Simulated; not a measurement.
An input:

```yaml
crystal:
  lattice:
    - [6.2456024783, 0.0, 0.0]
    - [0.0, 6.2456024783, 0.0]
    - [0.0, 0.0, 6.2456024783]
  atoms:
    - { symbol: "Y", position: [0.0, 1.0, 0.0] }
    - { symbol: "Y", position: [0.5, 0.5, 0.5] }
    - { symbol: "Y", position: [0.25, 0.0, 0.5] }
    - { symbol: "Y", position: [0.75, 0.0, 0.5] }
    - { symbol: "Y", position: [0.5, 0.25, 1.0] }
    - { symbol: "Y", position: [0.5, 0.75, 1.0] }
    - { symbol: "Y", position: [1.0, 0.5, 0.25] }
    - { symbol: "Y", position: [1.0, 0.5, 0.75] }
hamiltonian:
  xc: lda
  pseudopotentials:
    kind: paw
    paw:
      "Y": "pseudopotentials/Y.paw"
basis:
  ecutwfc: 420
  fft_grid_basis: typed
kpoints:
  mp_grid: { grid: [6, 6, 6], shift: [0, 0, 0] }
magnetization:
  spin_polarized: false
scf:
  occupations: { method: fermi_dirac, width: 0.1 }
```

and its output:

```
Warning: the record states the generating functional pbe (its physics header spells it `PBE`), which answers neither for hamiltonian.xc's functional nor for the lda family's — results may be inconsistent (PPs are generated against a specific XC)
Engine: dft, x86_64-unknown-linux-gnu
Pseudopotentials: kind: paw
Pseudopotential: Y, paw, valence charge 11, recommended cutoff 420 eV (normal) 
Functional definition: SPW92
  exchange = slater_x
  correlation = pw_c
Crystal: 8 atoms, lattice volume = 243.626 Å³
Basis set: ecut = 420 eV, 4729 PW (Γ)
Bands: 53, of which v1, the nominal top of the filled ones, is band 44 counted from 1 (43 counted from 0)
Symmetry: 48 space group operations
Space group: Pm-3n (ITA 223), of the structure as read, at distance tolerance 6.2e-5 Å
k-points: 20 of 216
Non-local potential: Y, projectors of the file, l = 0: 3, l = 1: 2, l = 2: 2, l = 3: 1
PAW form: soft (Blöchl's): semilocal exchange-correlation on the pseudo side does not see the compensation charge
PAW frozen core: Y, regenerated for the run's functional, and the local potential with it (the file was generated under x = pbe(κ = 0.804, μ = 0.2195149727645171), c = pbe(β = 0.06672455060314922))
PAW one-centre angular grid: Y, 590 points (default); XC on 64 Gauss nodes
Initial density: superposition of atomic densities (neutral atoms: chi_scale 0, normalization atom), corrected by the library's trained network
Initial wavefunctions: pseudopotential atomic-orbital guess
Functional: x = slater, c = lda
SCF iter   1: F=—  HF=-29962.774149 eV  |F-HF|=—  |Δ(HF+E_count)|=         —  Δρ=7.31e-3  dr2=2.12e-1  ethr=1.77e-3  ⟨swp⟩=5.5  Hψ=4077  notcnv=0
SCF iter   2: F=—  HF=-29962.742128 eV  |F-HF|=—  |Δ(HF+E_count)|=   3.20e-2  Δρ=3.74e-3  dr2=4.41e-2  ethr=2.41e-4  ⟨swp⟩=1.8  Hψ=1305  notcnv=0
SCF iter   3: F=—  HF=-29962.732259 eV  |F-HF|=—  |Δ(HF+E_count)|=   9.87e-3  Δρ=8.52e-4  dr2=2.84e-3  ethr=5.01e-5  ⟨swp⟩=2.0  Hψ=1277  notcnv=0
SCF iter   4: F=—  HF=-29962.731789 eV  |F-HF|=—  |Δ(HF+E_count)|=   4.70e-4  Δρ=1.99e-4  dr2=8.92e-5  ethr=3.23e-6  ⟨swp⟩=2.0  Hψ=1323  notcnv=0
SCF iter   5: F=—  HF=-29962.731632 eV  |F-HF|=—  |Δ(HF+E_count)|=   1.56e-4  Δρ=2.58e-5  dr2=1.43e-6  ethr=1.01e-7  ⟨swp⟩=2.3  Hψ=1622  notcnv=0
SCF iter   6: F=-29962.731632 eV  HF=-29962.731632 eV  |F-HF|=1.46e-9  |Δ(HF+E_count)|=   6.70e-9  Δρ=4.83e-6  dr2=6.06e-8  ethr=1.14e-10  ⟨swp⟩=2.2  Hψ=2076  notcnv=0
SCF 1 converged in 6 iterations: F = -29962.731632 eV  dr2 = 6.06e-8
SCF converged after 6 iterations
Free energy (F): -29962.731632 eV
Harris-Foulkes:  -29962.731632 eV  (|F-HF|=1.46e-9)
Internal energy: -29961.995862 eV  (E = F + TS)
E sigma→0 (E₀):  -29962.363747 eV
Entropy (-TS):   -0.735770 eV (-91.971 meV/atom)
Fermi energy:    10.037174 eV
--- Per-component energies (eV) ---
  E_band       = -899.659759
  E_kinetic    = 2453.273742
  E_local      = -4759.813049  (includes V_loc(G=0)·N_el)
  E_nonlocal   = 436.092949
  E_hartree    = 1506.570254
  E_xc         = -1373.276453
  E_vxc        = -1587.873798  (∫ρ·V_xc dr)
  E_paw        = -21796.080052  (= ΣΔE_a)
  E_vpaw       = -454.472982  (= ΣTr[D̂ρ^β])
  E_aug_tail   = 0.000012  (compensation charges beyond the density's cutoff)
  E_ewald      = -6431.399951
  E_core_change = 2.636686  (= ΣΔE_core)
  E_smearing   = -0.735770  (= −TS)
  E_closure    = 0.000000  (closes the sum)
  Σ components = -29962.731632   (vs F -29962.731632, Δ=0.00e0)
```

Run time: the run behind this (8 atoms in its input) took 7.8 s on 2 threads (processor not recorded). The program was a development build.
